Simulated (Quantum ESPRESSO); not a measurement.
Input of a Quantum ESPRESSO 7.5 run:

Contents of pw.in:

```
&CONTROL
  calculation = 'scf'
  prefix = 'pwscf'
  outdir = './tmp'
  pseudo_dir = './pseudo'
  tprnfor = .true.
  tstress = .true.
  disk_io = 'nowf'
/
&SYSTEM
  ibrav = 0
  nat = 2
  ntyp = 2
  ecutwfc = 70
  ecutrho = 560
  nbnd = 15
  occupations = 'smearing'
  smearing = 'fd'
  degauss = 0.00367493
/
&ELECTRONS
  conv_thr = 4d-10
  electron_maxstep = 120
  mixing_beta = 0.5
/
ATOMIC_SPECIES
Ga    69.7230 Ga.pbe-dn-kjpaw_psl.1.0.0.UPF
As    74.9216 As.pbe-n-rrkjus_psl.0.2.UPF
CELL_PARAMETERS angstrom
   3.6064012100    0.0000000000    0.0000000000
  -1.8032006000    3.1232350600    0.0000000000
   0.0000000000    0.0000000000    3.5731941600
ATOMIC_POSITIONS crystal
Ga     0.3282050000    0.6737110000    0.5071740000
As     0.0071610000    0.0011740000    0.0114900000
K_POINTS automatic
9 9 8 0 0 0
```

Potentials or basis: SSSP 1.3 efficiency PBE.

Command:

```bash
$ OMP_NUM_THREADS=1 pw.x -in pw.in > pw.out
```

(1) Estimate the band gap on the k mesh.

(2) Predict the pressure.

Answers

(1) none (metal or under the smearing width).

(2) -0.5 GPa.

The PBE single point behind this (2 atoms in its input) took 4.8 min on one thread of Arm Neoverse V1. The host was shared, so the time is rough.
